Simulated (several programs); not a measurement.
**Many methods on one cell: MgZnTe₂ (ordering on zincblende)**

MgZnTe₂ as one 4-atom ordering (R3m) on the zincblende lattice, relaxed with r2SCAN in the unnamed code, was computed with several methods. It is trigonal, R3m (No. 160); conventional cell a = 4.438 Å, c = 21.915 Å, 31.15 Å³ an atom. Mg has 4 Te at 2.75–2.80 Å; Zn has 4 Te at 2.65–2.70 Å; Te has 1 Zn at 2.65 Å and 3 Mg at 2.75 Å; Te has 3 Zn at 2.70 Å and 1 Mg at 2.80 Å. Note: simulated data, non-magnetic, for a generated structure that need not be the stable one.

```
Mg Zn Te
1.0
     2.21888    1.28107    7.30485
    -2.21888    1.28107    7.30485
     0.00000   -2.56214    7.30485
Mg Zn Te
1 1 2
Direct
  0.99952 0.99952 0.99952
  0.49993 0.49993 0.49993
  0.37896 0.37896 0.37896
  0.87159 0.87159 0.87159
```

Gaps and times are for a single point on this cell; volume and bulk modulus come from each method's own relaxation or energy curve at fixed shape, which is too stiff where a cell has free coordinates or axes. Times are rough, from shared hosts (Arm Neoverse V1), and each method has its own mesh and cell size. A double dagger marks a value from a curve with shape and coordinates held. PM6 (MOPAC), PM7 (MOPAC), GFN1-xTB (tblite), GFN2-xTB (tblite) treat a cluster of cells at its zone centre, which samples few k points: where these miss a band edge, the gap comes out too large for that reason alone. Gaps from k meshes are read at a limited set of points (mesh, symmetry points, PBE's band edges), so each method's own least gap may be somewhat smaller. xTB and the PM methods were fitted mostly to molecules, and can miss a solid's gap by electronvolts. Minimal bases can be far off for gaps. Times of the plane-wave ladder aren't listed, since it ran on unlike processors and cards. GLLB-SC's gap includes the derivative discontinuity. G0W0 is at finite bands, cutoff and mesh. d marks a direct gap, i an indirect one (no mark: not told apart), a dash a value that wasn't computed or didn't pass its checks.

```csv
method,kind,gap (eV),own volume (Å³/atom),bulk modulus (GPa),atoms computed,processor time
PM7 (MOPAC),semi-empirical,9.97,–,–,cluster,–
PM6 (MOPAC),semi-empirical,6.76,–,–,cluster,–
light PBE (260 eV and a coarse mesh),light plane-wave,1.36 d,–,–,4,4.7 s
GFN1-xTB (tblite),tight binding,1.18,29.66‡,51‡,cluster,–
PBE/single zeta (GPAW),small basis,1.35 d,–,–,4,–
GFN2-xTB (tblite),tight binding,1.97,33.08‡,38‡,cluster,–
PBE,semilocal,1.35 d,31.98,38‡,4,–
r2SCAN,semilocal,1.87 d,31.15,43‡,4,–
PBE/SZV (CP2K),small basis,1.54 d,–,–,4,–
PBE/DZVP (CP2K),small basis,1.37 d,–,–,4,–
GLLB-SC (GPAW),model potential,2.25,–,–,4,–
G0W0@PBE (140 eV screening cutoff),many-body,2.33,–,–,4,–
```

Against r2SCAN (1.87 eV) and with closed or daggered gaps left aside, the nearest gap at the points sampled is that of GFN2-xTB (tblite) (+0.10 eV) and the farthest that of PM7 (MOPAC) (+8.10 eV). r2SCAN is only a yardstick of convenience: semilocal gaps usually lie below measured ones, which GLLB-SC and hybrids aim to mend.

Volumes against r2SCAN's: PBE +2.7 %.

No spin-orbit coupling is included; it can move band edges with weight on the heavy atoms by tenths of an eV.
